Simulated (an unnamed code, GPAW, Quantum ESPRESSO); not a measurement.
# Photoemission of a AlN sheet with a substitutional Si in every 18 sites

Aim: core-level components, unfolded bands and work function of a AlN sheet with a substitutional Si in every 18 sites.

Calculated with the unnamed code, Quantum ESPRESSO 7.5 and GPAW 26.7.0; DFT, LDA, plane-wave PAW, default files, scalar-relativistic, in the first sound run; inputs show where later runs differ.

### Step 1. Set-up

The cell holds 2 atoms: 1 Al and 1 N. Cell: a = 3.126 Å, b = 3.126 Å, c = 16.000 Å, α = 90.0°, β = 90.0°, γ = 120.0°. It derives from AlN. Vacuum lies along c.

### Step 2. The plain sheet

The plain sheet, as typed and not relaxed, is the reference.

File input.yaml:

```yaml
crystal:
  lattice:
    - [3.126, 0.0, 0.0]
    - [-1.563, 2.7071954122, 0.0]
    - [0.0, 0.0, 16.0]
  atoms:
    - { symbol: Al, position: [0.3333333333, 0.6666666667, 0.5] }
    - { symbol: "N", position: [0.6666666667, 0.3333333333, 0.5] }
kpoints:
  mp_grid: { grid: [24, 24, 1] }
  band_path:
    path:
      - [0.3333333333333, 0.3333333333333, 0.0]
      - [0.0, 0.0, 0.0]
      - [0.5, 0.0, 0.0]
      - [0.3333333333333, 0.3333333333333, 0.0]
    npoints: 20
scf:
  occupations: { method: fermi_dirac, width: 0.03 }
  n_extra_bands: 8
hamiltonian:
  xc: lda
  pseudopotentials: { kind: paw }
output:
  forces: true
  write_potential: true
  volumetric_format: []
  efg: { contact_densities: true }
  dos:
    projected: true
    de: 0.05
    e_range: [-30, 12]
    method: { smearing: { sigma: 0.1, scheme: gaussian } }
  fatbands: true
```

Started as:

```
$ dft run input.yaml --threads 8 --pin off --max-ram 22528MiB --backend cpu --events-out ev --progress --plain --runs-dir out
```

Numbers of over 12 decimals in the logs are rounded to 6 here.

What it wrote:

```text
scf.n_extra_bands = 8 over 4 filled bands (N_el = 8.0): the run solves 12 bands
Engine: dft, aarch64-unknown-linux-gnu
Pseudopotentials: kind: paw
Pseudopotential: Al, paw, valence charge 3, recommended cutoff 420 eV (normal), Al.paw
Pseudopotential: N, paw, valence charge 5, recommended cutoff 420 eV (normal), N.paw
Functional definition: SPW92
  exchange = slater_x
  correlation = pw_c
Crystal: 2 atoms, lattice volume = 135.403 Å³
Basis set: ecut = 420 eV, 2645 PW (Γ)
Bands: 12, of which v1, the nominal top of the filled ones, is band 4 counted from 1 (3 counted from 0)
Symmetry: 12 space group operations
Space group: P-6m2 (ITA 187), of the structure as read, at distance tolerance 5.1e-5 Å
k-points: 61 of 576 (time reversal used)
Non-local potential: Al, projectors of the file, l = 0: 2, l = 1: 2, l = 2: 1
Non-local potential: N, projectors of the file, l = 0: 2, l = 1: 2, l = 2: 1
PAW form: soft (Blöchl's): semilocal exchange-correlation on the pseudo side does not see the compensation charge
PAW frozen core: Al, regenerated for the run's functional, and the local potential with it (the file was generated under x = pbe(κ = 0.804, μ = 0.219515), c = pbe(β = 0.066725))
PAW frozen core: N, regenerated for the run's functional, and the local potential with it (the file was generated under x = pbe(κ = 0.804, μ = 0.219515), c = pbe(β = 0.066725))
PAW one-centre angular grid: Al, 110 points (default); XC on 64 Gauss nodes
PAW one-centre angular grid: N, 110 points (default); XC on 64 Gauss nodes
Initial density: superposition of atomic densities (neutral atoms: chi_scale 0, normalization atom), corrected by the library's trained network
Initial wavefunctions: pseudopotential atomic-orbital guess
Functional: x = slater, c = lda
SCF iter   1: F=—  HF=-888.555021 eV  |F-HF|=—  |Δ(HF+E_count)|=         —  Δρ=3.71e-3  dr2=2.47e-2  ethr=1.77e-3  ⟨swp⟩=6.5  Hψ=5591  notcnv=0  defer=10
preconditioner: auto → none  [insulator: Δε(μ)=2.804 eV  Ē_g=13.045 eV  σ=0.030 eV  W_gap=1.00  n_scr=8 (ndim 8)  ℏωp=9.0 eV  f_vac=0.698  D(μ)=0.00/eV (n_scr^D=0)  ε∞_Penn≈1.5]
SCF iter   2: F=—  HF=-888.553019 eV  |F-HF|=—  |Δ(HF+E_count)|=   2.00e-3  Δρ=2.93e-3  dr2=9.51e-3  ethr=3.08e-4  ⟨swp⟩=2.6  Hψ=1794  notcnv=0  defer=128
SCF iter   3: F=—  HF=-888.550733 eV  |F-HF|=—  |Δ(HF+E_count)|=   2.29e-3  Δρ=7.07e-4  dr2=3.04e-4  ethr=1.19e-4  ⟨swp⟩=2.5  Hψ=1170  notcnv=0  defer=128
SCF iter   4: F=—  HF=-888.551358 eV  |F-HF|=—  |Δ(HF+E_count)|=   6.25e-4  Δρ=5.87e-5  dr2=4.41e-6  ethr=3.80e-6  ⟨swp⟩=3.5  Hψ=1354  notcnv=0  defer=128
SCF iter   5: F=—  HF=-888.551400 eV  |F-HF|=—  |Δ(HF+E_count)|=   4.23e-5  Δρ=1.01e-5  dr2=1.79e-7  ethr=5.52e-8  ⟨swp⟩=3.1  Hψ=1319  notcnv=0  defer=128
SCF iter   6: F=-888.551401 eV  HF=-888.551401 eV  |F-HF|=9.37e-9  |Δ(HF+E_count)|=   1.23e-6  Δρ=2.24e-6  dr2=1.29e-8  ethr=1.25e-9  ⟨swp⟩=16.3  Hψ=6025  notcnv=0
SCF 1 converged in 6 iterations: F = -888.551401 eV  dr2 = 1.29e-8
  greatest PAW one-centre occupation: 0.783 electrons in one spin orbital (limit 2), on the N atom at site 1 (counted from 0), in its partial waves of l = 0
NSCF: frozen V_eff on 61 k-points
WARN: The output density's exchange-correlation potential varies sharply where the density is thin. Do not read a vacuum level from v_tot or v_xc, or from such a field of the output density. On a cell that repeats whose density bears no net charge and no dipole along the vacuum's axis use v_es (v_loc + v_h of the components); under efield.dipole_correction with no amplitude use v_es + v_field, which holds any externa [...]
SCF converged after 6 iterations
Free energy (F): -888.551401 eV
Harris-Foulkes:  -888.551401 eV  (|F-HF|=9.37e-9)
Internal energy: -888.551401 eV  (E = F + TS)
E sigma→0 (E₀):  -888.551401 eV
Fermi energy:    -2.218764 eV
--- Per-component energies (eV) ---
  E_band       = -67.106904
  E_kinetic    = 155.070761
  E_local      = -1683.504332  (includes V_loc(G=0)·N_el)
  E_nonlocal   = 57.991876
  E_hartree    = 766.361325
  E_xc         = -98.444252
  E_vxc        = -104.773474  (∫ρ·V_xc dr)
  E_paw        = -561.960824  (= ΣΔE_a)
  E_vpaw       = -24.610215  (= ΣTr[D̂ρ^β])
  E_aug_tail   = 0.000089  (compensation charges beyond the density's cutoff)
  E_ewald      = 475.798196
  E_core_change = 0.135761  (= ΣΔE_core)
  E_smearing   = -0.000000  (= −TS)
  E_closure    = -0.000000  (closes the sum)
  Σ components = -888.551401   (vs F -888.551401, Δ=0.00e0)
--- Forces (eV/Å), atoms counted from 1 ---
  atom   1  Al     0.00000000    -0.00000000     0.00000000
  atom   2  N     -0.00000000     0.00000000     0.00000000
  max |Σ_I F_I| component: 7.40e-17 eV/Å
--- PAW observables at the nuclei: V_zz in 10²¹ V/m², potentials from the cell's mean, atoms counted from 1 ---
  atom   1  Al V_zz =    +9.146275   η = 0.0000   by run symmetry: allowed
            electrostatic potential = -1219.727226 V   contact ρ = 9983.069783 e/Å³
  atom   2  N  V_zz =    +0.247175   η = 0.0000   by run symmetry: allowed
            electrostatic potential = -504.733990 V   contact ρ = 1389.403165 e/Å³
--- Band table (eV; the first three rows and the last of 61) ---
  k-point 0: bands = [-17.1982, -5.9882, -4.4331, -4.4331, -0.7899, 1.4306, 1.9329, 3.1705, ... 4 higher]
  k-point 1: bands = [-17.1789, -5.9642, -4.5348, -4.4474, -0.7194, 1.4558, 1.9728, 3.2183, ... 4 higher]
  k-point 2: bands = [-17.1218, -5.8925, -4.8156, -4.4892, -0.5279, 1.5295, 2.0908, 3.3576, ... 4 higher]
  k-point 60: bands = [-15.5636, -7.5806, -7.3522, -3.7011, 2.2054, 4.2760, 4.4834, 5.2999, ... 4 higher]
```

It took 3 s on 8 threads of Arm Neoverse V2, shared host; peak memory 0.52 GiB.

Numbers from this step:

| Item | Value |
| --- | --- |
| free energy | -888.5514 eV |
| Fermi energy | -2.219 eV |
| symmetry operations | 12 |
| gap on the k-mesh | 2.911 eV |
| zero of energy | valence-band maximum |
| share of occupied states in no projected shell | 0.009 of the occupied states in the window |
| gap on the path | 2.911 eV |
| least direct gap on the path | 3.643 eV |
| valence top on path | 0 eV |
| ionisation potential, upper face | 5.624 eV |
| upper vacuum level less the lowest empty level (Kohn–Sham affinity) | 2.713 eV |
| ionisation potential, lower face | 5.624 eV |

Electronic bands along the path, in eV, zero at the valence-band maximum; v1 is the highest filled band, c1 the lowest empty one:

```csv
point,v4,v3,v2,v1,c1,c2,c3
K,-11.86,-3.88,-3.65,0.00,5.91,7.98,8.19
halfway,-12.70,-3.28,-1.56,-1.24,5.00,5.86,7.40
Γ,-13.50,-2.29,-0.73,-0.73,2.91,5.13,5.63
halfway,-12.87,-3.02,-1.48,-1.13,4.51,5.77,6.95
M,-12.06,-4.88,-1.47,-0.30,5.20,6.03,8.25
halfway,-11.97,-4.59,-2.39,-0.17,5.49,7.03,8.47
K,-11.86,-3.88,-3.65,0.00,5.91,7.98,8.19
```

Of the projections kept (Al1, N2, not projected), the largest for each band there; the rest of the weight can lie on other orbitals:

```csv
point,v4,v3,v2,v1,c1,c2,c3
K,N2 0.72,N2 0.71,N2 0.66,N2 0.97,Al1 0.99,Al1 0.56,not projected 1.00
Γ,N2 0.62,N2 0.57,N2 0.95,N2 0.95,Al1 0.50,not projected 0.41,not projected 0.95
M,N2 0.72,N2 0.68,N2 0.84,N2 0.92,Al1 0.87,Al1 0.67,Al1 0.42
K,N2 0.72,N2 0.71,N2 0.66,N2 0.97,Al1 0.99,Al1 0.56,not projected 1.00
```

The electronic bands as a text plot (rows in eV, shown from -8.0 to 5.6 only):

```
    5.3 |          +    +++++++++++++++++    ++++++++++++++++
    4.8 |           +++                   +++
    4.2 |              ++               ++
    3.6 |                ++++        +++
    3.1 |                    ++++++++
    2.5 |
    1.9 |
    1.4 |
    0.8 |
    0.2 |**                                                   ***
   -0.3 |  ******                                *************
   -0.9 |        ***    ******************* *****
   -1.5 |          ****** ***       **   ***************
   -2.0 |        **      ****************               ***
   -2.6 |    ****      **               **                 **
   -3.2 |  **       ***                   **                 ***
   -3.7 |**      ***                        ***                 *
   -4.3 |  ******                              ***         *****
   -4.9 |                                         *********
   -5.4 |
   -6.0 |
   -6.6 |
   -7.1 |
   -7.7 |
         K                      Γ                    M          K
```

This run's widths, added to any smearing of the DOS itself: Gaussian 0.3 eV, Lorentzian 0.2 eV plus 0.03 an eV of depth. The intensity by binding energy, zero at the valence-band maximum; values in % of the maximum within 13 eV:

```csv
binding energy (eV),21.2 eV,40.8 eV,1486.7 eV,5414.7 eV,8047.8 eV
-1,2.43,2.45,0.324,0.262,0.263
0,42.3,41.9,2.36,0.839,0.705
1,90.6,90.3,6.78,3.30,3.04
2,65.8,66.4,9.96,8.68,8.93
3,30.9,31.8,9.70,11.0,11.7
4,40.0,41.3,16.8,21.1,22.7
5,15.5,15.9,6.59,8.61,9.39
6,1.75,1.89,1.00,1.17,1.23
7,0.782,0.935,0.798,0.860,0.887
8,0.465,0.684,0.972,1.01,1.03
9,0.315,0.676,1.50,1.53,1.54
10,0.229,0.968,2.97,3.00,3.02
11,0.175,2.62,9.63,9.66,9.67
12,-,23.4,91.0,90.7,90.6
13,-,14.7,59.7,62.5,63.4
14,-,2.71,10.9,11.6,11.8
15,-,0.798,2.95,3.07,3.11
```

From the valence-band maximum. Planar mean, electrostatic potential against z:

z (Å), planar mean, electrostatic potential (eV) and a bar from the least value:
```
        0        5.6 ##############################
        1        5.6 ##############################
        2        5.6 ##############################
        3        5.6 ##############################
        4        5.6 ##############################
        5        5.6 ##############################
        6        5.4 ##############################
        7        2.7 #########################
        8      -11.2 
        9        2.7 #########################
       10        5.4 ##############################
       11        5.6 ##############################
       12        5.6 ##############################
       13        5.6 ##############################
       14        5.6 ##############################
       15        5.6 ##############################
```

Recipe: projected DOS times atomic cross section and asymmetry factor (linear light, 0° from the polarisation), occupied states only, Fermi edge at 77 K, a Lorentzian width of 0.2 eV growing by 0.03 eV per eV of binding energy, and a resolution of 0.3 eV. Each atom is damped by exp[−depth/(λ cos θ)], θ = 45° from the normal, λ from the universal curve. Curves are cut 10 eV under the photon energy, above any shell that the free atom's threshold puts out of reach, or at the lower edge of the window: 11.1 eV at 21.2 eV, 15.2 eV at 40.8 eV, 15.2 eV at 1486.7 eV, 15.2 eV at 5414.7 eV and 15.2 eV at 8047.8 eV. Matrix elements of the solid and inelastic losses aren't modelled, nor non-dipole terms, which matter above 3 keV.

Share of each shell in the spectrum's area (%), by photon energy:

```csv
shell,21.2 eV,40.8 eV,1486.7 eV,5414.7 eV,8047.8 eV
Al 3s,0.6,1.5,18.3,27.5,30.0
Al 3p,0.1,1.5,2.9,1.0,0.7
N 2s,0.0,12.3,73.2,70.4,68.6
N 2p,99.3,84.7,5.6,1.1,0.7
```

Cross sections used, in Mb an electron:

```csv
shell,21.2 eV,40.8 eV,1486.7 eV,5414.7 eV,8047.8 eV
Al 3s,0.15,0.15,3.5e-4,1.3e-5,4.3e-6
Al 3p,0.070,0.10,4.0e-5,4.4e-7,1.0e-7
N 2s,-,0.52,5.8e-4,1.4e-5,4.1e-6
N 2p,3.1,1.3,2.8e-5,1.8e-7,3.6e-8
```

(Part 1 of 7 ends here.)

[Logs are printed without paths, hosts, clocks, repeated set-up lines and the standing remarks that a program may print on its own settings, such as how far it seeks lower states.]

[Hosts, paths, dates, database ids (printed as entryN), source tags and the programs' standing remarks are cut or masked in the printed files.]

[Maps of the electrostatic potential energy from the unnamed code leave out the sawtooth potential of an applied field or a dipole correction, so their vacuum need not be flat; work functions include it.]
